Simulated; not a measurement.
**14N nuclear quadrupole resonance in NbN under strain**

Cell: an entry of the Crystallography Open Database (COD), relaxed with PBE at fixed cell and then changed (z stretched by 1 %, ions relaxed).

```
Nb N
1.0
     2.96700    0.00000    0.00000
    -1.48350    2.56950    0.00000
     0.00000    0.00000    5.59338
Nb N
2 2
Direct
  0.33333 0.66667 0.25000
  0.66667 0.33333 0.75000
  0.00000 0.00000 0.00000
  0.00000 0.00000 0.50000
```

Sites (sets of like atoms) are named by element and the number of their first atom in this list.

All values are calculated (DFT, PBE, plane waves and PAW, scalar-relativistic, collinear spin, 420 eV cutoff, Γ-centred 18×18×9 k-points, Fermi–Dirac smearing 0.05 eV), not measured. Start moments as typed (μB): 2 on each Nb, none on the rest.

14N: I = 1, Q = 20.44 mb (year-2017 value). Static lattice, zero field.

(1) At which frequencies do the 14N NQR lines lie?

## Answers

(1) For I = 1 the lines are ν± = (3/4)|C_Q|(1 ± η/3) and ν₀ = |C_Q|η/2.

| site | atoms | V_zz (10²¹ V/m²) | C_Q (MHz) | η | line frequencies (MHz) |
| --- | --- | --- | --- | --- | --- |
| N | 3, 4 | -0.65 | -0.322 | 0.00 | 0.241 |

An axis of threefold or higher order runs through N, so V_zz lies along it and η is zero.

The run finds no gap above 0.1 eV (a metal, or nearly one), so the gradients can move by 10 % or more with the k-mesh. Without spin–orbit coupling (the program notes it for Nb) the gradients can shift by some per cent, and by up to a factor of two, as the program warns. The start moments die out, and the run ends without spin.

The relaxation (1 step) took 19 s of wall time (19 s of CPU time) and 0.67 GiB at its peak, on 1 thread of AMD EPYC 9R14 (Zen 4) (x86_64; 16 cores open to the job, memory cap 3.0 GiB, no GPU), a shared host with a load of 0.5 a core.
